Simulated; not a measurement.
## Guessed and relaxed cells of In2TeBr4

The cell of In2TeBr4 is invented: species swapped into a database cell of Li2CrCl4 (C2/m, No. 12), with In on the Li sites, Te on the Cr sites and Br on the Cl sites. The dimensions are guesses.

start:

Space group C2/m (No. 12). a = 8.560 Å, b = 11.610 Å, c = 4.342 Å, α = 90.00°, β = 95.47°, γ = 90.00°
```json
{"atom": "In", "site": "4f", "symmetry": "-1", "x": "0.2500", "y": "0.2500", "z": "0.5000"}
{"atom": "Te", "site": "2a", "symmetry": "2/m", "x": "0.0000", "y": "0.0000", "z": "0.0000"}
{"atom": "Br", "site": "4i", "symmetry": "m", "x": "0.2418", "y": "0.0000", "z": "0.4643"}
{"atom": "Br", "site": "4g", "symmetry": "2", "x": "0.5000", "y": "0.2632", "z": "0.0000"}
```

Theory: DFT PBE, scalar-relativistic, plane waves, PAW. Cutoff 420 eV, Gaussian smearing, Γ-centred meshes. Cell and atoms relax first on a coarse mesh, the cell is then made exact in the group found at 0.06 to 0.08 Å, and last on a converged mesh; the steps can't lower the symmetry of their start. No spin polarisation.

end:

Space group C2/m (No. 12). a = 11.006 Å, b = 11.024 Å, c = 4.404 Å, α = 90.00°, β = 90.20°, γ = 90.00°
| atom | site | symmetry | x | y | z |
| --- | --- | --- | --- | --- | --- |
| In | 4f | -1 | 0.2500 | 0.7500 | 0.5000 |
| Te | 2a | 2/m | 0.0000 | 0.0000 | 0.0000 |
| Br | 4i | m | 0.2528 | 0.0000 | 0.0000 |
| Br | 4g | 2 | 0.5000 | 0.7524 | 0.0000 |

The symmetry stays C2/m (No. 12). The volume per atom grows by 24.4 %, from 30.7 to 38.2 Å³. The shortest distance goes from 2.75 Å (Te–Br) to 2.78 Å (Te–Br). The end is written in a standard setting, so origin, axes and order of atoms can differ from the start's.

```json
{"Volume per atom": "38.17 Å³", "Density": "4.21 g/cm³", "Formation energy": "−0.489 eV/atom", "Gap on the 4×4×6 mesh of the 7-atom cell": "0.82 eV"}
```

The zero of energy is the elements' standard structures at the same level; no fitted shifts are applied. The references include crystalline Br.

The last run used Gaussian smearing of 0.02 eV. Spin–orbit coupling, which can matter for Te, is left out. Kohn–Sham gaps at this level usually fall short of measured ones. The missing spin–orbit coupling can work the other way here. The reference forms of Br and Te are held partly by dispersion forces, which this level lacks. A structure relaxed within its symmetry needn't be a true minimum. Another cell of the same search, in Pm, lies 107 meV/atom lower, so this cell isn't the stable form at this level.

Run times: 3 of the runs behind this (PBE cell relaxation; inputs of 7 atoms) took 1.9 to 19 min of wall time each, on one thread of AMD EPYC (Zen 3). Launch command: `dft run input.yaml --threads 1 --pin off --max-ram 2560MiB --backend cpu --events-out ev --progress --plain --runs-dir out`. The hosts were shared with other jobs. The program was a development build.
